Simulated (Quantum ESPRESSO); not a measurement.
# NaI (Fm-3m): zone-centre phonons, part 2 of 4

Which modes does NaI (Fm-3m) have at the zone centre?

Quantum ESPRESSO 7.5; DFT LDA, scalar-relativistic, plane waves, PseudoDojo norm-conserving pseudopotentials.

So far. Step 2 (A probe with smearing): A gap of 3.3 eV opens on this mesh, so the crystal is taken as an insulator; the start stands at -1.6 GPa. Step 4 (Self-consistent run for the response): The cell stands at -0.005 GPa, close enough for phonons.

## 5. Linear response at Γ

At q = 0 one unit cell holds all displacements; symmetry groups them into irreducible representations that are solved one by one. The response to a field gives ε∞ and the Born charges, which polar modes need.

File ph.in:

```
phonons
&inputph
   prefix = 'x'
   outdir = './tmp'
   fildyn = 'g.dyn'
   tr2_ph = 1.0d-18
   epsil = .true.
/
0.000000000000 0.000000000000 0.000000000000
```

Run with:

```sh
$ OMP_NUM_THREADS=1 mpirun -n 4 ph.x -nk 4 -in ph.in > ph.out
```

The log of the run:

```text
[banners, grids, parts of the stress and lines that vanish by symmetry left out]
[banner, memory and clock lines left out]
Program PHONON v.7.5

     ./tmp/x.save/

     IMPORTANT: XC functional enforced from input :
     Exchange-correlation= PW
                           (   1   4   0   0   0   0   0)
     Any further DFT definition will be discarded
     Please, verify this is what you really want

     G-vector sticks info

     Reading collected, re-writing distributed wavefunctions in ./tmp/

     Number and degeneracy of irreps per q-point
       N         xq(1)         xq(2)         xq(3)   N irreps
       1   0.000000000   0.000000000   0.000000000       2
        3   3

     Calculation of q =    0.0000000   0.0000000   0.0000000

     phonons

     bravais-lattice index     =            2
     lattice parameter (alat)  =      11.8352  a.u.
     unit-cell volume          =     414.4401 (a.u.)^3
     number of atoms/cell      =            2
     number of atomic types    =            2
     kinetic-energy cut-off    =      97.0000  Ry
     charge density cut-off    =     388.0000  Ry
     convergence threshold     =      1.0E-18
     beta                      =       0.7000
     number of iterations used =            4
     Exchange-correlation= PW
                           (   1   4   0   0   0   0   0)

     celldm(1)=   11.83515  celldm(2)=    0.00000  celldm(3)=    0.00000
     celldm(4)=    0.00000  celldm(5)=    0.00000  celldm(6)=    0.00000

     crystal axes: (cart. coord. in units of alat)
               a(1) = ( -0.5000  0.0000  0.5000 )
               a(2) = (  0.0000  0.5000  0.5000 )
               a(3) = ( -0.5000  0.5000  0.0000 )

     reciprocal axes: (cart. coord. in units 2 pi/alat)
               b(1) = ( -1.0000 -1.0000  1.0000 )
               b(2) = (  1.0000  1.0000  1.0000 )
               b(3) = ( -1.0000  1.0000 -1.0000 )

     Atoms inside the unit cell:

     Cartesian axes

     site n.  atom      mass           positions (alat units)
        1  Na     22.9898   tau(    1) = (    0.00000    0.00000    0.00000  )
        2  I     126.9045   tau(    2) = (   -0.50000    0.50000    0.50000  )

     Computing dynamical matrix for
                    q = (   0.0000000   0.0000000   0.0000000 )

     49 Sym.Ops. (with q -> -q+G )

     G cutoff = 1376.6382  (  53497 G-vectors)     FFT grid: ( 54, 54, 54)
     number of k points=    29
                       cart. coord. in units 2pi/alat
        k(    1) = (   0.0000000   0.0000000   0.0000000), wk =   0.0039062
        k(    2) = (  -0.1250000   0.1250000  -0.1250000), wk =   0.0312500
        k(    3) = (  -0.2500000   0.2500000  -0.2500000), wk =   0.0312500
        [... further k-points left out ...]

     PseudoPot. # 1 for Na read from file:
     ./pseudo/Na.upf
     Pseudo is Norm-conserving, Zval =  9.0
     Using radial grid of 1968 points,  4 beta functions with:
                l(1) =   0
                l(2) =   0
                l(3) =   1
                l(4) =   1

     PseudoPot. # 2 for I  read from file:
     ./pseudo/I.upf
     Pseudo is Norm-conserving + core correction, Zval =  7.0
     Using radial grid of 1182 points,  6 beta functions with:
                l(1) =   0
                l(2) =   0
                l(3) =   1
                l(4) =   1
                l(5) =   2
                l(6) =   2

     Mode symmetry, O_h (m-3m)  point group:

     Electric field:
     Dielectric constant
     Born effective charges as d Force / d E

     Atomic displacements:
     There are    2 irreducible representations

     Representation     1      3 modes -  To be done

     Representation     2      3 modes -  To be done

     Alpha used in Ewald sum =   2.8000

     Electric Fields Calculation

      iter #   1   av.it.:   6.5
      thresh= 1.000E-02 alpha_mix =  0.700 |ddv_scf|^2 =  6.069E-08

      iter #   2   av.it.:  12.5
      thresh= 2.464E-05 alpha_mix =  0.700 |ddv_scf|^2 =  6.012E-09

      iter #   3   av.it.:  12.3
      thresh= 7.754E-06 alpha_mix =  0.700 |ddv_scf|^2 =  2.098E-11

      iter #   4   av.it.:  12.5
      thresh= 4.581E-07 alpha_mix =  0.700 |ddv_scf|^2 =  1.449E-13

      iter #   5   av.it.:  12.9
      thresh= 3.806E-08 alpha_mix =  0.700 |ddv_scf|^2 =  5.798E-16

      iter #   6   av.it.:  13.0
      thresh= 2.408E-09 alpha_mix =  0.700 |ddv_scf|^2 =  4.931E-18

      iter #   7   av.it.:  13.6
      thresh= 2.221E-10 alpha_mix =  0.700 |ddv_scf|^2 =  3.067E-20

     End of electric fields calculation

          Dielectric constant in cartesian axis

          (       3.642111212      -0.000000000      -0.000000000 )
          (      -0.000000000       3.642111212       0.000000000 )
          (      -0.000000000       0.000000000       3.642111212 )

          Effective charges (d Force / dE) in cartesian axis without acoustic sum rule applied (asr)

           atom    1  Na    Mean Z*:        1.16740
      Ex  (        1.16740       -0.00000       -0.00000 )
      Ey  (       -0.00000        1.16740        0.00000 )
      Ez  (        0.00000        0.00000        1.16740 )
           atom    2  I     Mean Z*:       -1.16940
      Ex  (       -1.16940        0.00000        0.00000 )
      Ey  (        0.00000       -1.16940       -0.00000 )
      Ez  (       -0.00000       -0.00000       -1.16940 )

          Effective charges Sum: Mean:       -0.00200
             -0.00200        0.00000       -0.00000
              0.00000       -0.00200       -0.00000
             -0.00000       -0.00000       -0.00200

          Effective charges (d Force / dE) in cartesian axis with asr applied:
           atom    1  Na    Mean Z*:        1.16840
      E*x (        1.16840       -0.00000       -0.00000 )
      E*y (       -0.00000        1.16840        0.00000 )
      E*z (        0.00000        0.00000        1.16840 )
           atom    2  I     Mean Z*:       -1.16840
      E*x (       -1.16840        0.00000        0.00000 )
      E*y (        0.00000       -1.16840       -0.00000 )
      E*z (       -0.00000       -0.00000       -1.16840 )

     Representation #   1 modes #   1   2   3

     Self-consistent Calculation

      iter #   1   av.it.:   5.9
      thresh= 1.000E-02 alpha_mix =  0.700 |ddv_scf|^2 =  3.052E-08

      iter #   2   av.it.:  13.1
      thresh= 1.747E-05 alpha_mix =  0.700 |ddv_scf|^2 =  2.427E-09

      iter #   3   av.it.:  12.8
      thresh= 4.927E-06 alpha_mix =  0.700 |ddv_scf|^2 =  2.435E-11

      iter #   4   av.it.:  12.8
      thresh= 4.934E-07 alpha_mix =  0.700 |ddv_scf|^2 =  3.466E-14

      iter #   5   av.it.:  13.7
      thresh= 1.862E-08 alpha_mix =  0.700 |ddv_scf|^2 =  1.057E-15

      iter #   6   av.it.:  13.3
      thresh= 3.251E-09 alpha_mix =  0.700 |ddv_scf|^2 =  6.991E-18

      iter #   7   av.it.:  13.7
      thresh= 2.644E-10 alpha_mix =  0.700 |ddv_scf|^2 =  3.799E-20

     End of self-consistent calculation

     Convergence has been achieved

     Representation #   2 modes #   4   5   6

     Self-consistent Calculation

      iter #   1   av.it.:   7.9
      thresh= 1.000E-02 alpha_mix =  0.700 |ddv_scf|^2 =  4.766E-07

      iter #   2   av.it.:  13.6
      thresh= 6.904E-05 alpha_mix =  0.700 |ddv_scf|^2 =  5.961E-09

      iter #   3   av.it.:  13.4
      thresh= 7.721E-06 alpha_mix =  0.700 |ddv_scf|^2 =  4.495E-10

      iter #   4   av.it.:  12.9
      thresh= 2.120E-06 alpha_mix =  0.700 |ddv_scf|^2 =  1.938E-12

      iter #   5   av.it.:  13.7
      thresh= 1.392E-07 alpha_mix =  0.700 |ddv_scf|^2 =  1.717E-14

      iter #   6   av.it.:  13.5
      thresh= 1.311E-08 alpha_mix =  0.700 |ddv_scf|^2 =  5.707E-17

      iter #   7   av.it.:  13.7
      thresh= 7.554E-10 alpha_mix =  0.700 |ddv_scf|^2 =  2.755E-18

      iter #   8   av.it.:  13.8
      thresh= 1.660E-10 alpha_mix =  0.700 |ddv_scf|^2 =  6.921E-21

     End of self-consistent calculation

     Convergence has been achieved

     Number of q in the star =    1
     List of q in the star:
          1   0.000000000   0.000000000   0.000000000

          Dielectric constant in cartesian axis

          (       3.642111212      -0.000000000      -0.000000000 )
          (      -0.000000000       3.642111212       0.000000000 )
          (      -0.000000000       0.000000000       3.642111212 )

          Effective charges (d Force / dE) in cartesian axis without acoustic sum rule applied (asr)

           atom    1  Na    Mean Z*:        1.16740
      Ex  (        1.16740       -0.00000       -0.00000 )
      Ey  (       -0.00000        1.16740        0.00000 )
      Ez  (        0.00000        0.00000        1.16740 )
           atom    2  I     Mean Z*:       -1.16940
      Ex  (       -1.16940        0.00000        0.00000 )
      Ey  (        0.00000       -1.16940       -0.00000 )
      Ez  (       -0.00000       -0.00000       -1.16940 )

          Effective charges Sum: Mean:       -0.00200
             -0.00200        0.00000       -0.00000
              0.00000       -0.00200       -0.00000
             -0.00000       -0.00000       -0.00200

          Effective charges (d Force / dE) in cartesian axis with asr applied:
           atom    1  Na    Mean Z*:        1.16840
      E*x (        1.16840       -0.00000       -0.00000 )
      E*y (       -0.00000        1.16840        0.00000 )
      E*z (        0.00000        0.00000        1.16840 )
           atom    2  I     Mean Z*:       -1.16840
      E*x (       -1.16840        0.00000        0.00000 )
      E*y (        0.00000       -1.16840       -0.00000 )
      E*z (       -0.00000       -0.00000       -1.16840 )

     Diagonalizing the dynamical matrix

     q = (    0.000000000   0.000000000   0.000000000 )

 **************************************************************************
     freq (    1) =       0.066318 [THz] =       2.212145 [cm-1]
     freq (    2) =       0.066318 [THz] =       2.212145 [cm-1]
     freq (    3) =       0.066318 [THz] =       2.212145 [cm-1]
     freq (    4) =       3.907333 [THz] =     130.334585 [cm-1]
     freq (    5) =       3.907333 [THz] =     130.334585 [cm-1]
     freq (    6) =       3.907333 [THz] =     130.334585 [cm-1]
 **************************************************************************

     Mode symmetry, O_h (m-3m)  point group:

     freq (   1-   3) =          2.2  [cm-1]   --> T_1u G_15  G_4- I
     freq (   4-   6) =        130.3  [cm-1]   --> T_1u G_15  G_4- I
```

It took 4.6 min on 4 MPI ranks of Arm Neoverse V1, shared host.

Numbers from this step:

```
miss of the charge sum rule                                       : 0.002000 e
largest acoustic frequency at the zone centre before the sum rule : 2.21 cm⁻¹
highest optical zone-centre mode (no LO-TO term)                  : 130.3 cm⁻¹
lowest optical zone-centre mode                                   : 130.3 cm⁻¹
mean high-frequency dielectric constant                           : 3.642
largest Born charge in size (third of the trace)                  : 1.169 e
```

Born charge (rows field, columns displacement), before the sum rule (e), principal values of the symmetric part by kind of site:

| atom | atoms with these values | low | middle | high | mean |
| --- | --- | --- | --- | --- | --- |
| Na1 | 1 | 1.17 | 1.17 | 1.17 | 1.17 |
| I2 | 1 | -1.17 | -1.17 | -1.17 | -1.17 |

In full for Na1:

```
1.17 0.00 0.00
0.00 1.17 0.00
0.00 0.00 1.17
```

High-frequency dielectric tensor:

```
3.64 0.00 0.00
0.00 3.64 0.00
0.00 0.00 3.64
```

The acoustic modes at Γ come out as far as 2.2 cm⁻¹ from zero, where they should vanish, a small numerical error; the Born charges miss their sum rule by 0.0020 e, which is good.

## 6. Modes with the sum rule

A rigid shift of the crystal must cost nothing, but grids and finite bases break this; the acoustic sum rule is imposed before the matrix is diagonalised again. With Born charges the intensities follow, and the static dielectric tensor.

File dynmat.in:

```
&input
   fildyn = 'g.dyn'
   asr = 'simple'
   fileig = 'dynmat.eig'
   lperm = .true.
/
```

Run with:

```sh
$ dynmat.x -in dynmat.in > dynmat.out
```

The log of the run:

```text
[banner, memory and clock lines left out]
Program DYNMAT v.7.5

     Reading Dynamical Matrix from file g.dyn
     ...Force constants read
     ...epsilon and Z* read
     A direction for q was not specified:TO-LO splitting will be absent

     Polarizability (A^3 units)
     multiply by 0.531716 for Clausius-Mossotti correction
        12.912382   -0.000000   -0.000000
        -0.000000   12.912382    0.000000
        -0.000000    0.000000   12.912382

     IR activities are in (D/A)^2/amu units

# mode   [cm-1]    [THz]      IR
    1     -0.00   -0.0000    0.0000
    2      0.00    0.0000    0.0000
    3      0.00    0.0000    0.0000
    4    130.23    3.9043    1.6182
    5    130.23    3.9043    1.6182
    6    130.23    3.9043    1.6182

Electronic dielectric permittivity tensor (relative, adimensional)
         3.642111   -0.000000   -0.000000
        -0.000000    3.642111    0.000000
        -0.000000    0.000000    3.642111

 ... with zone-center polar mode contributions
         6.955502    0.000000   -0.000000
         0.000000    6.955502    0.000000
        -0.000000    0.000000    6.955502
```

Run time: 0.47 s. Hardware: 1 thread.

This step gave:

```
highest optical zone-centre mode (no LO-TO term) : 130.2 cm⁻¹
lowest optical zone-centre mode                  : 130.2 cm⁻¹
mean static dielectric constant                  : 6.955
```

Unit eigenvectors of the mass-weighted matrix after the sum rule; no LO-TO term. Modes at Γ, with each element's share of the kinetic energy:

| mode | frequency (cm⁻¹) | symmetry | Na % | I % |
| --- | --- | --- | --- | --- |
| 1 | 0.0 | acoustic | 15 | 85 |
| 2 | 0.0 | acoustic | 15 | 85 |
| 3 | 0.0 | acoustic | 15 | 85 |
| 4 | 130.2 | T1u | 85 | 15 |
| 5 | 130.2 | T1u | 85 | 15 |
| 6 | 130.2 | T1u | 85 | 15 |

Displacements in mode 6 (130.2 cm⁻¹), the largest set to 1:
```
Na1  0.00  0.00  1.00
I2   0.00  0.00 -0.18
```

Degenerate modes summed, no LO-TO term. Infrared lines, with heights relative to the strongest:

| position (cm⁻¹) | lines merged | label | IR intensity, relative |
| --- | --- | --- | --- |
| 130 | 3 | T1u | 100 |

Static dielectric tensor (ions relaxed, fixed cell):

```
6.96 0.00 0.00
0.00 6.96 0.00
0.00 0.00 6.96
```

The rule moves no optical mode by more than 0.2 cm⁻¹.

## 7. The LO-TO splitting (1 0 0)

A longitudinal polar mode sets up a macroscopic field that stiffens it; the term hangs on the direction from which q goes to zero.

File dynmat.in:

```
&input
   fildyn = 'g.dyn'
   asr = 'simple'
   fileig = 'dynmat.eig'
   q(1) = 1.0
   q(2) = 0.0
   q(3) = 0.0
/
```

Run with:

```sh
$ dynmat.x -in dynmat.in > dynmat.out
```

The log of the run:

```text
[banner, memory and clock lines left out]
Program DYNMAT v.7.5

     Reading Dynamical Matrix from file g.dyn
     ...Force constants read
     ...epsilon and Z* read

     Polarizability (A^3 units)
     multiply by 0.531716 for Clausius-Mossotti correction
        12.912382   -0.000000   -0.000000
        -0.000000   12.912382    0.000000
        -0.000000    0.000000   12.912382

     IR activities are in (D/A)^2/amu units

# mode   [cm-1]    [THz]      IR
    1     -0.00   -0.0000    0.0000
    2     -0.00   -0.0000    0.0000
    3      0.00    0.0000    0.0000
    4    130.23    3.9043    1.6182
    5    130.23    3.9043    1.6182
    6    179.97    5.3955    1.6182
```

Run time: 0.45 s. Hardware: 1 thread.

This step gave:

```
highest mode moved by the LO-TO term : 180.0 cm⁻¹
```

Zone-centre frequencies as printed; negative means imaginary. Modes:

| mode | frequency (cm⁻¹) |
| --- | --- |
| 1 | 0 |
| 2 | 0 |
| 3 | 0 |
| 4 | 130.2 |
| 5 | 130.2 |
| 6 | 180 |

The field moves one mode, from 130 to 180 cm⁻¹; the others stay.

## 8. Self-consistent run for the response, volume × 0.94

Bonds stiffen under compression, so frequencies follow the volume; the atoms are not relaxed anew.

File scf.in:

```
&control
   calculation = 'scf'
   prefix = 'x'
   outdir = './tmp'
   pseudo_dir = './pseudo'
   tprnfor = .true.
   tstress = .true.
/
&system
   ibrav = 2
   celldm(1) = 11.59355229
   nat = 2
   ntyp = 2
   ecutwfc = 97.0
   occupations = 'fixed'
   nbnd = 10
/
&electrons
   conv_thr = 1.0d-12
   mixing_beta = 0.7
   electron_maxstep = 100
/
ATOMIC_SPECIES
 Na     22.9898  Na.upf
 I     126.9045  I.upf
ATOMIC_POSITIONS crystal
 Na     0.000000000   0.000000000   0.000000000
 I      0.500000000   0.500000000   0.500000000
K_POINTS automatic
 8 8 8 0 0 0
```

Run with:

```sh
$ OMP_NUM_THREADS=1 mpirun -n 4 pw.x -nk 4 -in scf.in > scf.out
```

The log of the run:

```text
[banners, grids, parts of the stress and lines that vanish by symmetry left out]
[banner, memory and clock lines left out]
Program PWSCF v.7.5

[...]
kinetic-energy cutoff     =      97.0000  Ry
     charge density cutoff     =     388.0000  Ry
     scf convergence threshold =      1.0E-12
[...]
Exchange-correlation= SLA  PW   NOGX NOGC
                           (   1   4   0   0   0   0   0)
[...]
48 Sym. Ops., with inversion, found
[...]
number of k points=    29
[...]
End of self-consistent calculation
[...]
highest occupied, lowest unoccupied level (ev):     2.9508    6.7677
!    total energy              =    -117.44434407 Ry
[...]
convergence has been achieved in  10 iterations
[...]
atom    1 type  1   force =     0.00000000    0.00000000    0.00000000
     atom    2 type  2   force =     0.00000000    0.00000000    0.00000000
     Total force =     0.000000     Total SCF correction =     0.000000
[...]
total   stress  (Ry/bohr**3)                   (kbar)     P=       14.81
[...]
XML data file, charge density, pseudopotentials, collected wavefunctions
```

The job ended after 13 s (4 MPI ranks; 53 s of CPU time).

Numbers from this step:

| Item | Value |
| --- | --- |
| volume per atom | 28.86 Å³ |
| pressure | 1.481 GPa |
| gap on the k-mesh | 3.817 eV |

(Continued in part 3 of 4.)

[Host names and launcher messages were left out of these logs when they were recorded.]

[Logs are printed without paths, hosts, clocks, repeated set-up lines and the standing remarks that a program may print on its own settings, such as how far it seeks lower states.]

[Hosts, paths, dates, database ids (printed as entryN), source tags and the programs' standing remarks are cut or masked in the printed files.]
